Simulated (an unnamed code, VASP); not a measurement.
**TiTe2 in VASP and in the unnamed code**

```
Ti Te
1.0
     3.68709    0.00000    0.00000
    -1.84354    3.19311    0.00000
     0.00000    0.00000   32.00000
Ti Te
1 2
Cartesian
  0.0000 0.0000 16.0000
  0.0000 2.1287 17.7919
  0.0000 2.1287 14.2081
```

The cell was built by a generator and needn't be a form met in nature.

Alike in both runs: functional PBE; dispersion D3(BJ); k mesh 12 × 12 × 1; occupations gaussian, width 0.02 eV; no spin polarisation.

The unnamed code relaxed the structure, and its values are those at the end. VASP's run is a single point on that final structure, the one shown.

|  | VASP | unnamed code |
| --- | --- | --- |
| version | VASP 6.6.1 | unnamed code |
| potentials or method | VASP PAW PBE potentials, release 64 (Ti_sv, Te) | scalar-relativistic, plane waves, PAW |
| plane-wave cutoff (eV) | 520 | 420 |
| valence electrons in the cell | 24 | 44 |

```tsv
	VASP	unnamed code	unnamed code less VASP
gap on the k mesh at the Fermi level (eV)	0.06	0.06	+0.001
least direct gap on the mesh (eV)	0.39	0.39	+0.002
rms of the force components (eV/Å)	0.009	0.002	-0.0072
```

The two sets of potentials don't hold the same shells in valence.

Caveats: spin-orbit coupling is left out, which moves the levels of the heavy elements.

Run times:

- unnamed code: 69 s of wall time on 1 thread of an AMD EPYC 9R14 (Zen 4), started by `dft run input.yaml --threads 1 --pin off --max-ram 3072MiB --backend cpu --events-out ev --progress --plain --runs-dir out`.

Each run was timed once on a host shared with other jobs, which can slow it. The unnamed code's time covers its whole relaxation, of 6 steps. The unnamed code was a development build. These times show the scale of the cost.
